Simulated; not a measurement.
All numbers below come from DFT PBE, scalar-relativistic, plane waves, PAW. Several structures of Ta5AlN6 were relaxed, and the powder pattern of one of them was computed from 10° to 70° in 2θ (λ = 1.5406 Å; lines under 1 % are left out).

Cu Kα1 powder pattern (kinematic, no thermal factors).
```tsv
2θ (°)	relative intensity
18.37	15
20.40	6
22.40	5
27.59	7
27.70	3
29.85	2
31.29	3
34.65	100
35.28	5
36.43	90
37.64	5
41.09	10
41.18	87
41.49	44
42.58	2
45.72	3
46.37	4
47.03	1
50.62	1
51.77	6
51.95	1
52.87	1
55.57	3
56.71	3
57.22	15
59.88	58
60.91	2
61.40	1
62.02	13
64.49	1
65.28	1
69.17	1
69.75	27
```

**Question.** Which structure gives it?
A.

```
Ta Al N
1.0
     5.33266    0.00000    0.00000
    -2.66633    4.61822    0.00000
     0.00000    0.00000    5.77371
Ta Al N
5 1 6
Direct
  0.00000 0.00000 0.00000
  0.33333 0.66667 0.25332
  0.33333 0.66667 0.74668
  0.66667 0.33333 0.25332
  0.66667 0.33333 0.74668
  0.00000 0.00000 0.50000
  0.50000 0.00000 0.00000
  0.50000 0.00000 0.50000
  0.50000 0.50000 0.00000
  0.50000 0.50000 0.50000
  0.00000 0.50000 0.00000
  0.00000 0.50000 0.50000
```

B.

```
Ta Al N
1.0
     3.08878    0.00000    0.00000
     0.00000    3.08878    0.00000
     0.00000    0.00000   13.21987
Ta Al N
5 1 6
Direct
  0.00000 0.00000 0.67057
  0.00000 0.00000 0.32943
  0.50000 0.50000 0.17818
  0.00000 0.00000 0.00000
  0.50000 0.50000 0.82182
  0.50000 0.50000 0.50000
  0.00000 0.00000 0.83812
  0.50000 0.50000 0.64844
  0.00000 0.00000 0.50000
  0.50000 0.50000 0.35156
  0.00000 0.00000 0.16188
  0.50000 0.50000 0.00000
```

C.

```
Ta Al N
1.0
     2.99051    0.00000    0.00000
     0.00000    4.34960    0.00000
     0.00000    0.00000    9.65240
Ta Al N
5 1 6
Cartesian
  0.0000 0.0000 0.0000
  0.0000 0.0000 3.1512
  0.0000 0.0000 6.5012
  1.4953 2.1748 7.9173
  1.4953 2.1748 1.7351
  1.4953 2.1748 4.8262
  0.0000 2.1748 3.4828
  0.0000 2.1748 6.1696
  1.4953 0.0000 8.1084
  0.0000 2.1748 0.0000
  1.4953 0.0000 1.5440
  1.4953 0.0000 4.8262
```

**Answer.** C. Its strongest line, at 2θ = 34.65°, has d = λ/(2 sin θ) = 2.587 Å and is the (0 1 3) reflection of the conventional Pmmm cell with a = 2.991 Å, b = 4.350 Å, c = 9.652 Å. The others have their strongest lines at 33.6° (A); 35.5° (B).

The cells needn't be stable.
